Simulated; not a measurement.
Two states of VF₃

```xyz
8
Lattice="0.0000 3.8857 3.8857 3.8857 0.0000 3.8857 3.8857 3.8857 0.0000" Properties=species:S:1:pos:R:3 pbc="T T T"
V     0.0000    0.0000    0.0000
V     3.8857    3.8857    3.8857
F     1.9428    3.8857    3.8857
F     5.8285    3.8857    3.8857
F     3.8857    1.9428    3.8857
F     3.8857    5.8285    3.8857
F     3.8857    3.8857    1.9428
F     3.8857    3.8857    5.8285
```

Method: PBE, with U_eff = 1.51 eV on atom 1 d, U_eff = 1.51 eV on atom 2 d (all-electron-ortho-atomic projectors); PAW, plane waves to 420 eV, 5×5×5 Γ-centred mesh, gaussian occupations (width 0.0609 eV), atoms fixed.

State A: V1 up, V2 up (collinear spin). State B: V1 up, V2 down (collinear spin).

Question: Compare the two self-consistent states.

Answer: State B is lower by 1.8 meV an atom at zero smearing.

| state | free energy (meV/atom) | largest moment in a small sphere (μB) | net moment (μB/cell) | gap on mesh (eV) | pressure (GPa) | largest force (eV/Å) |
| --- | --- | --- | --- | --- | --- | --- |
| A | 1.8 | 1.53 | 4.00 | 0.58 | 1.8 | 0.04 |
| B | 0.0 | 1.49 | 0.00 | 1.12 | 1.7 | 0.02 |

Origin: a known structure type with other elements, at an estimated volume, so it need not be a known compound. Caveats: the state breaks the symmetry of the cell; an odd or shifted mesh can miss the band edges, so this level's true gap may be smaller.

Run times: of two timed runs behind this (inputs of 8 atoms), the shorter took 2.4 min of wall time and the longer 2.8 min, on one thread (processor not recorded). The program was a development build.
